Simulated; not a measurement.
Geometry optimisation: input, command and trajectory.

```yaml
crystal:
  lattice:
    - [3.5700863927, 0.0, 0.0]
    - [0.0, 3.5700863927, 0.0]
    - [0.0, 0.0, 3.5700863927]
  atoms:
    - { symbol: Os, position: [0.0, 0.0, 0.0] }
    - { symbol: C, position: [0.5, 0.0, 0.0] }
    - { symbol: C, position: [0.0, 0.5, 0.0] }
    - { symbol: C, position: [0.0, 0.0, 0.5] }
basis:
  ecutwfc: 420
kpoints:
  mp_grid: { grid: [6, 6, 6] }
hamiltonian:
  xc: pbe
scf:
  occupations: { method: gaussian, width: 0.1 }
  lower_state_search: "off"
output:
  forces: true
  stress: true
  eigenvalues: true
relax:
  adjacent_minimum: "off"
  f_tol: 0.04
  max_steps: 70
  cell: { stress_tol: 0.4 }
```

```bash
dft run input.yaml --threads 1 --pin off --max-ram 2560MiB --backend cpu --events-out ev --progress --plain --runs-dir out
```

Computed with DFT PBE, scalar-relativistic, plane waves, PAW.

Of 8 frames 8 are shown, positions in Å and forces in eV/Å; the SCF threshold varies from step to step. Steps run on the plane waves of an earlier cell, with a Pulay correction in the pressure. The basis is chosen afresh for the last frame, the zero of the energies, and at times for earlier ones too; energy and pressure step there, also at an unchanged geometry. Here that happened at step 6 (-28 meV/atom, 2.1 GPa); the frames before carry an error of that size.

```xyz
4
Lattice="3.5701 0.0000 0.0000 0.0000 3.5701 0.0000 0.0000 0.0000 3.5701" Properties=species:S:1:pos:R:3:forces:R:3 pbc="T T T" step=1 free_energy_over_end_meV_per_atom=1047.16 pressure_GPa=104.17
Os    0.0000    0.0000    0.0000    0.0000    0.0000    0.0000
C     1.7850    0.0000    0.0000    0.0000    0.0000    0.0000
C     0.0000    1.7850    0.0000    0.0000    0.0000    0.0000
C     0.0000    0.0000    1.7850    0.0000    0.0000    0.0000
4
Lattice="3.7441 0.0000 0.0000 0.0000 3.7441 0.0000 0.0000 0.0000 3.7441" Properties=species:S:1:pos:R:3:forces:R:3 pbc="T T T" step=2 free_energy_over_end_meV_per_atom=286.30 pressure_GPa=42.15
Os    0.0000    0.0000    0.0000    0.0000    0.0000    0.0000
C     1.8721    0.0000    0.0000    0.0000    0.0000    0.0000
C     0.0000    1.8721    0.0000    0.0000    0.0000    0.0000
C     0.0000    0.0000    1.8721    0.0000    0.0000    0.0000
4
Lattice="3.8837 0.0000 0.0000 0.0000 3.8837 0.0000 0.0000 0.0000 3.8837" Properties=species:S:1:pos:R:3:forces:R:3 pbc="T T T" step=3 free_energy_over_end_meV_per_atom=50.69 pressure_GPa=10.55
Os    0.0000    0.0000    0.0000    0.0000    0.0000    0.0000
C     1.9418    0.0000    0.0000    0.0000    0.0000    0.0000
C     0.0000    1.9418    0.0000    0.0000    0.0000    0.0000
C     0.0000    0.0000    1.9418    0.0000    0.0000    0.0000
4
Lattice="3.9351 0.0000 0.0000 0.0000 3.9351 0.0000 0.0000 0.0000 3.9351" Properties=species:S:1:pos:R:3:forces:R:3 pbc="T T T" step=4 free_energy_over_end_meV_per_atom=29.44 pressure_GPa=1.80
Os    0.0000    0.0000    0.0000    0.0000    0.0000    0.0000
C     1.9675    0.0000    0.0000    0.0000    0.0000    0.0000
C     0.0000    1.9675    0.0000    0.0000    0.0000    0.0000
C     0.0000    0.0000    1.9675    0.0000    0.0000    0.0000
4
Lattice="3.9468 0.0000 0.0000 0.0000 3.9468 0.0000 0.0000 0.0000 3.9468" Properties=species:S:1:pos:R:3:forces:R:3 pbc="T T T" step=5 free_energy_over_end_meV_per_atom=28.91 pressure_GPa=-0.01
Os    0.0000    0.0000    0.0000    0.0000    0.0000    0.0000
C     1.9734    0.0000    0.0000    0.0000    0.0000    0.0000
C     0.0000    1.9734    0.0000    0.0000    0.0000    0.0000
C     0.0000    0.0000    1.9734    0.0000    0.0000    0.0000
4
Lattice="3.9468 0.0000 0.0000 0.0000 3.9468 0.0000 0.0000 0.0000 3.9468" Properties=species:S:1:pos:R:3:forces:R:3 pbc="T T T" step=6 free_energy_over_end_meV_per_atom=1.15 pressure_GPa=2.08
Os    0.0000    0.0000    0.0000    0.0000    0.0000    0.0000
C     1.9734    0.0000    0.0000    0.0000    0.0000    0.0000
C     0.0000    1.9734    0.0000    0.0000    0.0000    0.0000
C     0.0000    0.0000    1.9734    0.0000    0.0000    0.0000
4
Lattice="3.9604 0.0000 0.0000 0.0000 3.9604 0.0000 0.0000 0.0000 3.9604" Properties=species:S:1:pos:R:3:forces:R:3 pbc="T T T" step=7 free_energy_over_end_meV_per_atom=0.29 pressure_GPa=0.21
Os    0.0000    0.0000    0.0000    0.0000    0.0000    0.0000
C     1.9802    0.0000    0.0000    0.0000    0.0000    0.0000
C     0.0000    1.9802    0.0000    0.0000    0.0000    0.0000
C     0.0000    0.0000    1.9802    0.0000    0.0000    0.0000
4
Lattice="3.9604 0.0000 0.0000 0.0000 3.9604 0.0000 0.0000 0.0000 3.9604" Properties=species:S:1:pos:R:3:forces:R:3 pbc="T T T" step=8 free_energy_over_end_meV_per_atom=0.00 pressure_GPa=0.22
Os    0.0000    0.0000    0.0000    0.0000    0.0000    0.0000
C     1.9802    0.0000    0.0000    0.0000    0.0000    0.0000
C     0.0000    1.9802    0.0000    0.0000    0.0000    0.0000
C     0.0000    0.0000    1.9802    0.0000    0.0000    0.0000
```

The start puts this composition into another compound's structure type, which needn't suit it. The cell swells from 11.4 to 15.5 Å³ an atom, so the end can be far from any stable crystal. At the end the space group is Pm-3m (tolerance 0.05 Å).

The run took 5.7 s on 1 thread of Intel(R) Xeon(R) 6975P-C (Granite Rapids) (shared host), peak memory 0.35 GiB.

The k mesh is coarse. Spin–orbit coupling is left out, which can shift energies with elements as heavy as these.